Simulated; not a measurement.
## Te and Se on the sites of zinc blende: ordering energies of Be4TeSe3

Computed with an electronic-structure code, DFT PBE, scalar-relativistic, plane waves, PAW. Settings: cutoff 420 eV, Γ-centred meshes spaced at most about 0.3 Å⁻¹ (2π included), Gaussian smearing. No spin polarisation.

These are static total energies at zero pressure. Each row is a relaxed arrangement of Te and Se on shared sites of the zinc blende type. The column n gives the unlike atoms among the 12 nearest shared sites, averaged over those sites; energies count from the lowest row.

```
row      space group    source  atoms  n (of 12)  V (Å³/atom)  gap on mesh (eV)  ΔE (meV/atom)
  1    R3m (No. 160)  invented      8       3.00        18.68              1.67            8.8
  2  P-4m2 (No. 115)  invented      8       4.00        18.65              2.16              ?
  3  I-42m (No. 121)  invented      8       6.00        18.62              2.34            0.0
  4  P-43m (No. 215)  invented      8       6.00        18.66              2.07            6.5
```

The cell of row 2:

Space group P-4m2 (No. 115). a = 3.754 Å, b = 3.754 Å, c = 10.582 Å, α = 90.00°, β = 90.00°, γ = 90.00°
```tsv
atom	site	symmetry	x	y	z
Be	2g	2mm.	0.5000	0.0000	0.3802
Be	2g	2mm.	0.0000	0.5000	0.1408
Te	1a	-4m2	0.0000	0.0000	0.0000
Se	2f	2mm.	0.5000	0.5000	0.2601
Se	1d	-4m2	0.0000	0.0000	0.5000
```

Question: Estimate the missing energy, and say where the row ranks.

Answer: 3.2 meV/atom, above row 3 and below row 4. The count n alone doesn't order these rows. Rows 3 and 4 share n and still differ by 6.5 meV/atom, so farther pairs, strain or a change of electronic state count too. Row 2: Around Be on its first site lie 4 Se at 2.27 Å; Be on its second site is surrounded by 2 Se at 2.26 Å and 2 Te at 2.40 Å; around Te lie 4 Be at 2.40 Å; around Se on a site of symmetry 2mm lie 4 Be at 2.26–2.27 Å; 1 more site not described.

These runs have no spin–orbit coupling, which can matter for Te. Kohn–Sham gaps at this level usually fall short of measured ones. The missing spin–orbit coupling can work the other way here. Only small cells were tried; in real samples the shared sites are often disordered. Some types were kept out of the candidates beforehand, so the set may lack a known form.
